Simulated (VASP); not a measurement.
**LiBr in VASP 6.6.1, single-point calculation**

INCAR

```
GGA = PE
LWAVE = .FALSE.
EDIFF = 1E-7
NSW = 0
NBANDS = 12
LASPH = .TRUE.
PREC = Accurate
NELM = 87
LCHARG = .FALSE.
LREAL = .FALSE.
ENCUT = 520
ISIF = 2
IBRION = -1
SIGMA = 0.02
ISMEAR = -1
```

KPOINTS

```
KPOINTS created by Atomic Simulation Environment
0
Monkhorst-Pack
8 8 8
0 0 0
```

POSCAR

```
Li Br
 1.0000000000000000
     0.0000000000000000    2.7395650468000001    2.6710759205999999
     2.7395650468000001    0.0000000000000000    2.6710759205999999
     2.7395650468000001    2.7395650468000001    0.0000000000000000
 Li  Br
   1   1
Cartesian
  0.0000000000000000  0.0000000000000000  0.0000000000000000
  2.7395650468000001  2.7395650468000001  2.6710759205999994
```

The recommended PBE PAW datasets give the neutral cell 10 valence electrons.

Command

```
mpirun -np 1 vasp_std
```

Task: Predict the outcome of this run.

Result: It converged. Results: gap between bands v and c on the k mesh 5.27 eV; least direct gap on the k mesh 5.27 eV; pressure 1.2 GPa. Band v is the last that the valence electrons fill when counted band by band, and c is the next.

OSZICAR

```
N       E                     dE             d eps       ncg     rms          rms(c)
DAV:   1     0.410359235362E+02    0.41036E+02   -0.38977E+03  3456   0.753E+02
DAV:   2    -0.413451433144E+01   -0.45170E+02   -0.43431E+02  4384   0.136E+02
DAV:   3    -0.660132233939E+01   -0.24668E+01   -0.24594E+01  4592   0.326E+01
DAV:   4    -0.666137371223E+01   -0.60051E-01   -0.60031E-01  4608   0.504E+00
DAV:   5    -0.666223307300E+01   -0.85936E-03   -0.85935E-03  4620   0.519E-01    0.199E+00
DAV:   6    -0.663194451875E+01    0.30289E-01   -0.58068E-02  4172   0.113E+00    0.122E+00
DAV:   7    -0.663412303482E+01   -0.21785E-02   -0.37501E-02  4936   0.101E+00    0.433E-01
DAV:   8    -0.663627750212E+01   -0.21545E-02   -0.40383E-03  4252   0.406E-01    0.628E-02
DAV:   9    -0.663627064780E+01    0.68543E-05   -0.96137E-05  4092   0.692E-02    0.239E-02
DAV:  10    -0.663630020202E+01   -0.29554E-04   -0.46636E-05  4264   0.447E-02    0.131E-02
DAV:  11    -0.663630179788E+01   -0.15959E-05   -0.46446E-06  4444   0.125E-02    0.455E-03
DAV:  12    -0.663630173992E+01    0.57963E-07   -0.25727E-07  4112   0.360E-03
   1 F= -.66363017E+01 E0= -.66363017E+01  d E =-.143181E-10
```

The shifted mesh misses Γ, so a band edge there is missed.

On sound settings PBE gives a gap of 5.09 eV on its mesh and a pressure of 1.2 GPa for the intended cell.

Time and hardware: the VASP run behind this (2 atoms in its input) took 58 s on one MPI rank of Intel Xeon Platinum 8488C. The host was shared, so the time is rough.
